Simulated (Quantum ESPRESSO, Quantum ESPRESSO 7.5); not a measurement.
# 1T-SnS2 on 2H-WTe2, AA stacking: a series in the field along the normal

Aim: how the results for 1T-SnS2 on 2H-WTe2, AA stacking change with the field along the normal.

Method: plane-wave DFT, PBE, GBRV ultrasoft pseudopotentials (geometry by pw.x at PBE-D3(BJ), GBRV ultrasoft), in Quantum ESPRESSO 7.5.

### 1. The structure

The cell holds 6 atoms: 2 Te, 1 W, 2 S and 1 Sn. Cell: a = 3.625 Å, b = 3.625 Å, c = 25.999 Å, α = 90.0°, β = 90.0°, γ = 120.0°. Vacuum lies along c.

Set-up: Cell and atoms are relaxed without a field with a D3(BJ) correction and then held. Sawtooth field with dipole correction, 17 Å of vacuum in the starting cell, Fermi-Dirac smearing of 0.002 Ry; bands along a path at each field.

Members -0.05, 0.1, -0.1, 0.2, -0.2, 0.3 and -0.3 took the same steps and show in the table alone.

### 2. Variable-cell relaxation of the reference

What the set-up leaves free in this member is relaxed.

ref.relax.in reads:

```
&control
  prefix = 'ref.relax'
  outdir = './out'
  pseudo_dir = './pseudo'
  nstep = 80
  forc_conv_thr = 0.0004
  calculation = 'vc-relax'
  etot_conv_thr = 1e-06
/
&system
  ibrav = 0
  nat = 6
  ntyp = 4
  ecutwfc = 50
  ecutrho = 250
  vdw_corr = 'grimme-d3'
  dftd3_version = 4
  occupations = 'smearing'
  smearing = 'fd'
  degauss = 0.004
/
&electrons
  conv_thr = 1e-09
  mixing_beta = 0.4
  electron_maxstep = 120
  mixing_mode = 'plain'
/
&ions
/
&cell
  cell_dofree = '2Dxy'
  press_conv_thr = 0.3
/
ATOMIC_SPECIES
  Te  127.6000  te_pbe_v1.uspp.F.UPF
  W   183.8400  w_pbe_v1.2.uspp.F.UPF
  S   32.0600  s_pbe_v1.4.uspp.F.UPF
  Sn  118.7100  sn_pbe_v1.4.uspp.F.UPF
CELL_PARAMETERS angstrom
  3.62500000000000 0.00000000000000 0.00000000000000
  -1.81250000000000 3.13934208871859 0.00000000000000
  0.00000000000000 0.00000000000000 25.99879868641897
ATOMIC_POSITIONS crystal
  Te  0.333333333300 0.666666666700 0.326938182895
  W   0.000000000000 0.000000000000 0.403550027385
  Te  0.333333333300 0.666666666700 0.480161871875
  S   0.666666666700 0.333333333300 0.603244481906
  Sn  0.000000000000 0.000000000000 0.638153149505
  S   0.333333333300 0.666666666700 0.673061817105
K_POINTS automatic
  12 12 1 0 0 0
```

Run with:

```
> OMP_NUM_THREADS=1 mpirun -n 4 pw.x -nk 4 -in ref.relax.in > ref.relax.out
```

What it wrote:

```text
Program PWSCF v.7.5 starts
[citation notice left out]

     Parallel version (MPI & OpenMP), running on       4 processor cores
     Number of MPI processes:                 4
     Threads/MPI process:                     1

     MPI processes distributed on     1 nodes
[...]
Current dimensions of program PWSCF are:
     Max number of different atomic species (ntypx) = 10
     Max number of k-points (npk) =  40000
     Max angular momentum in pseudopotentials (lmaxx) =  4
     Message from routine setup:
     using ibrav=0 with symmetry is DISCOURAGED, use correct ibrav instead

     K-points division:     npool     =       4
     Subspace diagonalization in iterative solution of the eigenvalue problem:
     a serial algorithm will be used

     G-vector sticks info
     --------------------
     sticks:   dense  smooth     PW     G-vecs:    dense   smooth      PW
     Sum         805     649    199               133291    95537   15379

     Using Slab Decomposition

     bravais-lattice index     =            0
     lattice parameter (alat)  =       6.8503  a.u.
     unit-cell volume          =    1996.6251 (a.u.)^3
     number of atoms/cell      =            6
     number of atomic types    =            4
     number of electrons       =        52.00
     number of Kohn-Sham states=           31
     kinetic-energy cutoff     =      50.0000  Ry
     charge density cutoff     =     250.0000  Ry
     scf convergence threshold =      1.0E-09
     mixing beta               =       0.4000
     number of iterations used =            8  plain     mixing
     energy convergence thresh.=      1.0E-06
     force convergence thresh. =      4.0E-04
     press convergence thresh. =      3.0E-01
     Exchange-correlation=  SLA  PW   PBX  PBC
                           (   1   4   3   4   0   0   0)
     nstep                     =           80

     celldm(1)=   6.850257  celldm(2)=   0.000000  celldm(3)=   0.000000
     celldm(4)=   0.000000  celldm(5)=   0.000000  celldm(6)=   0.000000

     crystal axes: (cart. coord. in units of alat)
               a(1) = (   1.000000   0.000000   0.000000 )
               a(2) = (  -0.500000   0.866025   0.000000 )
               a(3) = (   0.000000   0.000000   7.172082 )

     reciprocal axes: (cart. coord. in units 2 pi/alat)
               b(1) = (  1.000000  0.577350 -0.000000 )
               b(2) = (  0.000000  1.154701  0.000000 )
               b(3) = (  0.000000 -0.000000  0.139430 )

     PseudoPot. # 1 for Te read from file:
     ./pseudo/te_pbe_v1.uspp.F.UPF
     Pseudo is Ultrasoft + core correction, Zval =  6.0
     Generated by new atomic code, or converted to UPF format
     Using radial grid of  891 points,  5 beta functions with:
                l(1) =   0
                l(2) =   0
                l(3) =   1
                l(4) =   1
                l(5) =   2
     Q(r) pseudized with  6 coefficients,  rinner =    1.800   1.800   1.800
                                                       1.800   1.800

     PseudoPot. # 2 for W  read from file:
     ./pseudo/w_pbe_v1.2.uspp.F.UPF
     Pseudo is Ultrasoft + core correction, Zval = 14.0
     Generated by new atomic code, or converted to UPF format
     Using radial grid of  923 points,  8 beta functions with:
                l(1) =   0
                l(2) =   0
                l(3) =   0
                l(4) =   1
                l(5) =   1
                l(6) =   2
                l(7) =   2
                l(8) =   3
     Q(r) pseudized with  6 coefficients,  rinner =    1.350   1.350   1.350
                                                       1.350   1.350   1.350
                                                       1.350

     PseudoPot. # 3 for S  read from file:
     ./pseudo/s_pbe_v1.4.uspp.F.UPF
     Pseudo is Ultrasoft + core correction, Zval =  6.0
     Generated by new atomic code, or converted to UPF format
     Using radial grid of  907 points,  6 beta functions with:
                l(1) =   0
                l(2) =   0
                l(3) =   1
                l(4) =   1
                l(5) =   2
                l(6) =   2
     Q(r) pseudized with  8 coefficients,  rinner =    1.300   1.300   1.300
                                                       1.300   1.300

     PseudoPot. # 4 for Sn read from file:
     ./pseudo/sn_pbe_v1.4.uspp.F.UPF
     Pseudo is Ultrasoft + core correction, Zval = 14.0
     Generated by new atomic code, or converted to UPF format
     Using radial grid of  891 points,  6 beta functions with:
                l(1) =   0
                l(2) =   0
                l(3) =   1
                l(4) =   1
                l(5) =   2
                l(6) =   2
     Q(r) pseudized with  8 coefficients,  rinner =    1.350   1.350   1.350
                                                       1.350   1.350

     atomic species   valence    mass     pseudopotential
     Te                6.00   127.60000     Te( 1.00)
     W                14.00   183.84000     W ( 1.00)
     S                 6.00    32.06000     S ( 1.00)
     Sn               14.00   118.71000     Sn( 1.00)

      6 Sym. Ops. (no inversion) found

   Cartesian axes

     site n.     atom                  positions (alat units)
         1        Te     tau(   1) = (  -0.0000000   0.5773503   2.3448276  )
         2        W      tau(   2) = (   0.0000000   0.0000000   2.8942940  )
         3        Te     tau(   3) = (  -0.0000000   0.5773503   3.4437605  )
         4        S      tau(   4) = (   0.5000000   0.2886751   4.3265191  )
         5        Sn     tau(   5) = (   0.0000000   0.0000000   4.5768870  )
         6        S      tau(   6) = (  -0.0000000   0.5773503   4.8272548  )

     --------------------------------------------
     DFT-D3 Dispersion Correction (3-body terms):
     --------------------------------------------
       Reference C6 values for interpolation:

         atom   Coordination number   C6
         S          0.000           268.01
         S          0.995           261.99
         S          1.990           251.62
         Sn         0.000          1255.14
         Sn         0.951          1084.09
         Sn         1.950          1010.83
         Sn         2.926           818.29
         Sn         3.912           672.20
         Te         0.000           851.07
         Te         0.981           850.20
         Te         1.964           837.16
         W          0.000          1628.72
         W          1.929          1086.81
         W         10.915           796.19

       Values used:

[...]
New effective cutoffs (rho, wfc):  249.03   49.97

     Check: negative core charge=   -0.000001

     negative rho (up, down):  6.606E-02 0.000E+00

     total cpu time spent up to now is      292.2 secs

     per-process dynamical memory:   172.3 Mb

     Self-consistent Calculation

     iteration #  1     ecut=    50.00 Ry     beta= 0.40
     Davidson diagonalization with overlap
     ethr =  1.00E-06,  avg # of iterations = 14.1

     negative rho (up, down):  6.610E-02 0.000E+00

     total cpu time spent up to now is      305.1 secs

     total energy              =    -419.74870265 Ry
     estimated scf accuracy    <       0.00808348 Ry

[...]
iteration # 14     ecut=    50.00 Ry     beta= 0.40
[...]
negative rho (up, down):  6.603E-02 0.000E+00

[...]
End of self-consistent calculation

[...]
the Fermi energy is     1.7694 ev

!    total energy              =    -419.75021964 Ry
     estimated scf accuracy    <          5.1E-11 Ry
     smearing contrib. (-TS)   =      -0.00039023 Ry
     internal energy E=F+TS    =    -419.74982941 Ry

     The total energy is F=E-TS. E is the sum of the following terms:
     one-electron contribution =   -2230.75067046 Ry
     hartree contribution      =    1125.69484230 Ry
     xc contribution           =    -130.07005702 Ry
     ewald contribution        =     815.53328002 Ry
     DFT-D3 Dispersion         =      -0.15722426 Ry

     convergence has been achieved in  14 iterations

     negative rho (up, down):  6.603E-02 0.000E+00

     Forces acting on atoms (cartesian axes, Ry/au):

     atom    1 type  1   force =     0.00000000    0.00000000    0.06106884
     atom    2 type  2   force =     0.00000000    0.00000000    0.00055657
     atom    3 type  1   force =     0.00000000    0.00000000   -0.06224881
     atom    4 type  3   force =    -0.00000000   -0.00000000   -0.10403352
     atom    5 type  4   force =     0.00000000    0.00000000    0.00274433
     atom    6 type  3   force =     0.00000000    0.00000000    0.10191259

     Total force =     0.169768     Total SCF correction =     0.000036

     Computing stress (Cartesian axis) and pressure

     negative rho (up, down):  6.603E-02 0.000E+00
          total   stress  (Ry/bohr**3)                   (kbar)     P=       -5.92
  -0.00006226   0.00000000   0.00000000           -9.16        0.00        0.00
   0.00000000  -0.00006226   0.00000000            0.00       -9.16        0.00
   0.00000000   0.00000000   0.00000383            0.00        0.00        0.56

     Energy error            =      1.1E-01 Ry
     Gradient error          =      1.0E-01 Ry/Bohr
     Cell gradient error     =      9.2E+00 kbar

     number of scf cycles    =   3
     number of bfgs steps    =   2

     enthalpy           old  =    -419.6399662738 Ry
     enthalpy           new  =    -419.7502196395 Ry

     CASE: enthalpy          _new < enthalpy          _old

     new trust radius        =       0.3974545929 bohr
     new conv_thr            =       0.0000000010 Ry

     new unit-cell volume =   2121.54180 a.u.^3 (   314.38006 Ang^3 )
     density =      3.28468 g/cm^3

CELL_PARAMETERS (angstrom)
   3.736676833  -0.000000000   0.000000000
  -1.868338417   3.236057063   0.000000000
   0.000000000   0.000000000  25.998798686

ATOMIC_POSITIONS (crystal)
Te               0.3333333333        0.6666666667        0.3350201865
W               -0.0000000000       -0.0000000000        0.4037009189
Te               0.3333333333        0.6666666667        0.4718487527
S                0.6666666667        0.3333333333        0.5830836377
Sn               0.0000000000        0.0000000000        0.6382657029
S                0.3333333333        0.6666666667        0.6931903321

[...]
NEW-OLD atomic charge density approx. for the potential
     New effective cutoffs (rho, wfc):  248.96   49.97

     Check: negative core charge=   -0.000001

     negative rho (up, down):  6.586E-02 0.000E+00

     total cpu time spent up to now is      371.6 secs

     per-process dynamical memory:   172.3 Mb

[...]
!    total energy              =    -419.80104604 Ry
[...]
Total force =     0.020807     Total SCF correction =     0.000040
[...]
number of bfgs steps    =   3
[...]
new trust radius        =       0.0506480450 bohr
[...]
!    total energy              =    -419.80364757 Ry
[...]
Total force =     0.014912     Total SCF correction =     0.000016
[...]
number of bfgs steps    =   4
[...]
WARNING: bfgs curvature condition failed, Theta= 0.864
     new trust radius        =       0.0557128495 bohr
[...]
!    total energy              =    -419.81875891 Ry
[...]
Total force =     0.005120     Total SCF correction =     0.000025
[...]
number of bfgs steps    =  22
[...]
new trust radius        =       0.0211363807 bohr
[...]
Self-consistent Calculation

     iteration #  1     ecut=    50.00 Ry     beta= 0.40
     Davidson diagonalization with overlap
     ethr =  1.00E-06,  avg # of iterations =  7.3

     negative rho (up, down):  6.800E-02 0.000E+00

     total cpu time spent up to now is     1737.6 secs

     total energy              =    -419.81834774 Ry
     estimated scf accuracy    <       0.00090066 Ry

[...]
iteration # 12     ecut=    50.00 Ry     beta= 0.40
[...]
negative rho (up, down):  6.801E-02 0.000E+00

[...]
End of self-consistent calculation

          k = 0.0000 0.0000 0.0000 ( 11973 PWs)   bands (ev):

   -71.9458 -36.1300 -36.1159 -36.1159 -20.2872 -20.2872 -20.2301 -20.2011
   -20.2011 -13.1545 -11.4471 -10.8649  -9.6899  -4.8203  -3.3995  -0.8987
     0.1599   0.1599   0.1985   0.1985   0.5441   0.5441   0.5860   1.1093
     1.1093   1.7784   3.4587   4.6346   5.0241   5.0241   5.2853

          k =-0.0000 0.0973 0.0000 ( 11961 PWs)   bands (ev):

   -71.9457 -36.1289 -36.1218 -36.1173 -20.2911 -20.2816 -20.2263 -20.2054
   -20.2015 -13.0729 -11.3817 -10.7693  -9.6279  -4.8041  -3.3049  -0.8914
    -0.4351  -0.0784  -0.0571   0.1654   0.2696   0.4230   0.5918   0.9656
     1.2038   1.7903   3.6218   4.7112   4.8527   5.0948   5.1526

          k =-0.0000 0.1946 0.0000 ( 11933 PWs)   bands (ev):

   -71.9451 -36.1380 -36.1257 -36.1212 -20.3037 -20.2669 -20.2194 -20.2121
   -20.2017 -12.8324 -11.1994 -10.4916  -9.4490  -4.8058  -3.0452  -1.5824
    -0.8429  -0.7713  -0.5669  -0.4857  -0.0100   0.4793   0.5672   0.6391
     1.1543   1.6416   3.6311   4.1311   4.4256   4.6697   5.4261

          k =-0.0000 0.2919 0.0000 ( 11927 PWs)   bands (ev):

   -71.9445 -36.1601 -36.1265 -36.1215 -20.3237 -20.2501 -20.2310 -20.1987
   -20.1975 -12.4484 -10.9442 -10.0624  -9.1770  -4.9909  -2.8471  -2.4391
    -1.6504  -1.3689  -1.0184  -0.9321  -0.3130   0.2177   0.4792   0.8134
     0.8807   1.2857   3.2303   3.7605   4.2314   4.4984   5.6794

          k =-0.0000 0.3893 0.0000 ( 11890 PWs)   bands (ev):

   -71.9438 -36.1820 -36.1318 -36.1171 -20.3453 -20.2424 -20.2399 -20.1889
   -20.1810 -11.9591 -10.7003  -9.5481  -8.8623  -5.4895  -3.4020  -2.7834
    -2.1296  -1.7877  -1.5376  -1.3032  -0.2955  -0.1140   0.3608   0.6068
     1.0142   1.1369   2.6730   3.7553   3.9204   4.8683   5.5467

          k =-0.0000 0.4866 0.0000 ( 11930 PWs)   bands (ev):

   -71.9433 -36.1980 -36.1357 -36.1140 -20.3620 -20.2502 -20.2370 -20.1774
   -20.1692 -11.4555 -10.5868  -9.0821  -8.5932  -6.0351  -3.8916  -3.4854
    -2.3888  -1.9846  -1.5447  -1.4895  -0.3316  -0.2629   0.2717   0.4241
     1.0243   1.3698   2.3006   3.7773   3.9055   5.1204   5.2998

[...]
0.9220   1.3627   3.1376   3.6156
[key lines of the parts left out:]
total energy              =    -419.81879896 Ry
the Fermi energy is     2.1459 ev
convergence has been achieved in  16 iterations
```

Run time: 37 min. Hardware: 4 MPI ranks of Arm Neoverse V1, shared host; peak memory 1.6 GiB.

The steps of the relaxation (22 of 28):

```
step  energy less that of the first step (eV)  largest force (eV/Å)  volume (Å³)
   1                                   0.0000                7.2910       295.87
   2                                  -2.4706                4.8252       305.37
   4                                  -4.6622                0.3392       314.38
   5                                  -4.6976                0.2645       313.17
   6                                  -4.7265                0.1661       311.49
   7                                  -4.7487                0.3790       309.08
   9                                  -4.8175                0.6246       300.74
  10                                  -4.8632                0.5564       294.27
  11                                  -4.8818                0.3179       290.67
  13                                  -4.8887                0.1600       291.37
  14                                  -4.8900                0.0830       291.49
  15                                  -4.8907                0.0667       291.30
  16                                  -4.8911                0.0947       291.08
  18                                  -4.8924                0.1284       290.66
  19                                  -4.8936                0.1415       290.41
  20                                  -4.8953                0.1502       290.09
  22                                  -4.9007                0.1347       289.31
  23                                  -4.9032                0.0834       289.04
  24                                  -4.9037                0.0489       289.29
  25                                  -4.9040                0.0107       289.66
  27                                  -4.9041                0.0006       289.76
  28                                  -4.8947                0.0006       289.76
```

| cell as run | before | after | change |
| --- | --- | --- | --- |
| a (Å) | 3.625 | 3.587 | -1.0 % |
| b (Å) | 3.625 | 3.587 | -1.0 % |

The atoms that moved most (Å, along periodic axes as changes of fractional coordinates times the final cell, across vacuum about the mean position):

| atom | dx | dy | dz | length |
| --- | --- | --- | --- | --- |
| S6 | 0.000 | 0.000 | 0.741 | 0.741 |
| S4 | 0.000 | 0.000 | -0.473 | 0.473 |
| Te3 | 0.000 | 0.000 | -0.326 | 0.326 |
| Sn5 | 0.000 | 0.000 | 0.139 | 0.139 |
| W2 | 0.000 | 0.000 | -0.134 | 0.134 |
| Te1 | 0.000 | 0.000 | 0.054 | 0.054 |

Final coordinates:

```xyz
6
Lattice="3.5874 0.0000 0.0000 -1.7937 3.1067 0.0000 0.0000 0.0000 25.9988" Properties=species:S:1:pos:R:3
Te    0.0000    2.0712    8.5537
W     0.0000    0.0000   10.3576
Te    0.0000    2.0712   12.1575
S     1.7937    1.0356   15.2108
Sn    0.0000    0.0000   16.7298
S     0.0000    2.0712   18.2397
```

 The last row is no step: it is a fresh SCF in the final cell with a new plane-wave basis, +9 meV from the row before.

Numbers from this step:

| Quantity | Value |
| --- | --- |
| free energy | -5711.9167 eV |
| energy at zero smearing | -5711.9144 eV |
| Fermi energy | 2.127 eV |

(Part 1 of 4 ends here.)

[Logs are printed without paths, hosts, clocks, repeated set-up lines and the standing remarks that a program may print on its own settings, such as how far it seeks lower states.]

[Hosts, paths, dates, database ids (printed as entryN), source tags and the programs' standing remarks are cut or masked in the printed files.]

[Maps of the electrostatic potential energy from the unnamed code leave out the sawtooth potential of an applied field or a dipole correction, so their vacuum need not be flat; planar profiles and work functions include it.]
